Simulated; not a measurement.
# Nb2Br: convergence with k mesh

Crystal: Nb2Br.

```
Nb Br
1.0
    -1.56633    2.18019    4.76375
     1.56633   -2.18019    4.76375
     1.56633    2.18019   -4.76375
Nb Br
2 1
Direct
  0.66468 0.64691 0.99481
  0.34548 0.34430 0.01021
  0.99782 0.98372 0.98850
```

The cell was built by a generator and needn't be a form met in nature.

The cell isn't the ideal one: atoms moved at random, drawn with an rms of 0.05 Å.

- Program: an electronic-structure code
- Task: convergence study
- Functional: PBE
- Potentials or basis: built-in PAW
- Cutoff: 420 eV (not typed: the program's choice for these potentials)
- k mesh: 2 × 3 × 3
- Occupations: gaussian, width 0.1 eV
- Spin: no spin polarisation

These are the settings of the first run; the series varies k mesh, with any setting tied to it.

Hardware: 2 threads of Arm Neoverse V1, with other jobs on the host.

The values tried are 2 × 3 × 3, 3 × 4 × 4, 3 × 4 × 5, 4 × 5 × 6, 5 × 7 × 8, 6 × 8 × 9, 8 × 10 × 12, 9 × 12 × 14, 11 × 15 × 17, loosest first. From which on does the largest force stay within 0.005 eV/Å of the tightest run that finished?

From 9 × 12 × 14 on.

| k mesh | energy less the tightest run, at zero smearing (meV/atom) | pressure (GPa) | largest force (eV/Å) | SCF cycles | CPU time (s) | peak memory (GiB) |
| --- | --- | --- | --- | --- | --- | --- |
| 2 × 3 × 3 | 59.44 | -11.36 | 0.518 | 6 | 2.1 | 0.3 |
| 3 × 4 × 4 | 15.46 | -11.44 | 0.646 | 6 | 3.6 | 0.33 |
| 3 × 4 × 5 | 5.12 | -11.72 | 0.646 | 6 | 4.6 | 0.34 |
| 4 × 5 × 6 | 1.40 | -11.86 | 0.571 | 6 | 8 | 0.38 |
| 5 × 7 × 8 | 1.99 | -11.87 | 0.605 | 6 | 18 | 0.46 |
| 6 × 8 × 9 | 0.31 | -11.91 | 0.600 | 6 | 27 | 0.54 |
| 8 × 10 × 12 | -0.38 | -11.93 | 0.611 | 6 | 58 | 0.82 |
| 9 × 12 × 14 | -0.02 | -11.91 | 0.613 | 6 | 92 | 1.1 |
| 11 × 15 × 17 | 0.00 | -11.92 | 0.616 | 6 | 170 | 1.8 |

Against the tightest run, the energy stays within 1 meV/atom from 6 × 8 × 9 on; the pressure stays within 0.1 GPa from 4 × 5 × 6 on. Meshes of other sizes hit other points, so gaps and Fermi surfaces needn't settle smoothly. The tightest run that finished is the yardstick and may itself not be fully converged.

Caveat, for the tightest run too: an odd number of electrons without spin polarisation forces a metal; a magnetic or distorted state may lie lower.
